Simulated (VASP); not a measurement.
# A VASP 6.6.1 single-point calculation on Mg₂Sn

INCAR

```
PREC = Accurate
NSW = 0
NELM = 91
GGA = CA
LREAL = .FALSE.
ALGO = All
ENCUT = 520
EDIFF = 1E-7
LCHARG = .FALSE.
ISMEAR = 1
SIGMA = 0.2
LASPH = .TRUE.
LWAVE = .FALSE.
ISIF = 2
IBRION = -1
NBANDS = 16
```

KPOINTS

```
KPOINTS created by Atomic Simulation Environment
0
Gamma
6 6 6
0 0 0
```

POSCAR

```
Sn Mg
 1.0000000000000000
     0.0000000000000000    3.3799352828128368    3.3799352828128368
     3.3799352828128368   -0.0000000000000000    3.3799352828128368
     3.3799352828128368    3.3799352828128368    0.0000000000000000
 Sn  Mg
   1   2
Cartesian
 -0.0000000000000000  0.0000000000000000 -0.0000000000000000
  1.6899676414064184  1.6899676414064184  1.6899676414064184
  5.0699029242192548  5.0699029242192548  5.0699029242192548
```

The recommended LDA PAW datasets give the neutral cell 18 valence electrons.

Command

```
mpirun -np 1 vasp_std
```

Task: Predict the outcome of this run.

Result: It converged. Results: gap between bands v and c on the k mesh -0.20 eV (bands overlap: a metal); least direct gap on the k mesh 1.30 eV; pressure -2.2 GPa. Band v is the last that the valence electrons fill when counted band by band, and c is the next.

OSZICAR

```
N       E                     dE             d eps       ncg     rms           ort
DAV:   1     0.948393000040E+02    0.94839E+02   -0.85156E+03   256   0.135E+03
DAV:   2    -0.121762521501E+01   -0.96057E+02   -0.93187E+02   256   0.293E+02
DAV:   3    -0.905268908228E+01   -0.78351E+01   -0.77877E+01   256   0.762E+01
DAV:   4    -0.926729709319E+01   -0.21461E+00   -0.21457E+00   256   0.136E+01
DAV:   5    -0.927619858306E+01   -0.89015E-02   -0.89011E-02   256   0.257E+00
SDA:   6    -0.859008748860E+01    0.68611E+00   -0.89011E-02   256   0.863E+00   0.000E+00
CGA:   7    -0.881898749169E+01   -0.22890E+00   -0.22999E+00   256   0.290E+00  -0.110E-01
CGA:   8    -0.886434301669E+01   -0.45356E-01   -0.45389E-01   256   0.417E-01   0.424E-03
CGA:   9    -0.888035233221E+01   -0.16009E-01   -0.16086E-01   256   0.107E-01  -0.433E-03
CGA:  10    -0.888302511402E+01   -0.26728E-02   -0.26728E-02   256   0.287E-02  -0.952E-06
CGA:  11    -0.888359514838E+01   -0.57003E-03   -0.57005E-03   256   0.427E-03   0.820E-07
CGA:  12    -0.888372329835E+01   -0.12815E-03   -0.12814E-03   256   0.921E-04   0.851E-07
CGA:  13    -0.888374693377E+01   -0.23635E-04   -0.23635E-04   256   0.355E-04   0.306E-08
CGA:  14    -0.888375875963E+01   -0.11826E-04   -0.11825E-04   256   0.117E-04   0.276E-08
CGA:  15    -0.888376249336E+01   -0.37337E-05   -0.37333E-05   256   0.552E-05   0.140E-08
CGA:  16    -0.888376400079E+01   -0.15074E-05   -0.15077E-05   256   0.164E-05  -0.420E-09
CGA:  17    -0.888376455553E+01   -0.55474E-06   -0.55511E-06   256   0.584E-06  -0.129E-08
CGA:  18    -0.888376472208E+01   -0.16655E-06   -0.16629E-06   256   0.263E-06   0.121E-08
CGA:  19    -0.888376479126E+01   -0.69174E-07   -0.68950E-07   256   0.772E-07  -0.102E-10
   1 F= -.88837648E+01 E0= -.88851821E+01  d E =0.425181E-02
```

On sound settings LDA gives a gap of -0.19 eV on its mesh and a pressure of -2.1 GPa for the intended cell.

Timing: the VASP run behind this (3 atoms in its input) took 20 s of wall time on one MPI rank of Intel Xeon Platinum 8488C. The host was shared with other jobs, which can slow a run.
